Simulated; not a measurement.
A run of the program is set up as follows.

File input.yaml:

```yaml
crystal:
  lattice:
    - [1.99820935, 1.1536667, 6.04133942]
    - [-1.99820935, 1.1536667, 6.04133942]
    - [0.0, -2.30733341, 6.04133942]
  atoms:
    - { symbol: Cr, position: [0.0, 0.0, 0.0], spin: 4.5 }
    - { symbol: Te, position: [0.252, 0.252, 0.252] }
    - { symbol: Te, position: [0.748, 0.748, 0.748] }
hamiltonian:
  xc: pbe
  pseudopotentials: { kind: paw }
magnetization:
  spin_polarized: true
kpoints:
  mp_grid: { grid: [8, 8, 8] }
scf:
  occupations: { method: fermi_dirac, width: 0.05 }
output:
  forces: true
  stress: true
  eigenvalues: true
```

Potentials or basis: built-in PAW.

Run with:

```console
$ dft run input.yaml --threads 2 --pin off --max-ram 5120MiB --backend cpu --events-out ev --progress --plain --runs-dir out
```

Problem. What does it give for the absolute moment?

Solution. 3.61 μB per cell.

Problem. Estimate the net moment.

Solution. 2.60 μB per cell.

Problem. What does it give for the band gap on the k mesh?

Solution. None (metal or under the smearing width).

Stress tensor (GPa, compression positive):
```
-2.97  0.00  0.00
 0.00 -2.97  0.00
 0.00  0.00  0.76
```

Caveat: a cell with one magnetic atom can't hold antiferromagnetic order, which such compounds often take. The run has no spin-orbit coupling, so splittings on Te are missing.

Time and hardware: the PBE single point behind this (3 atoms in its input) took 12 s on 2 threads of Arm Neoverse V2, with a peak memory of 0.53 GiB. The host was shared, and the program was a development build.
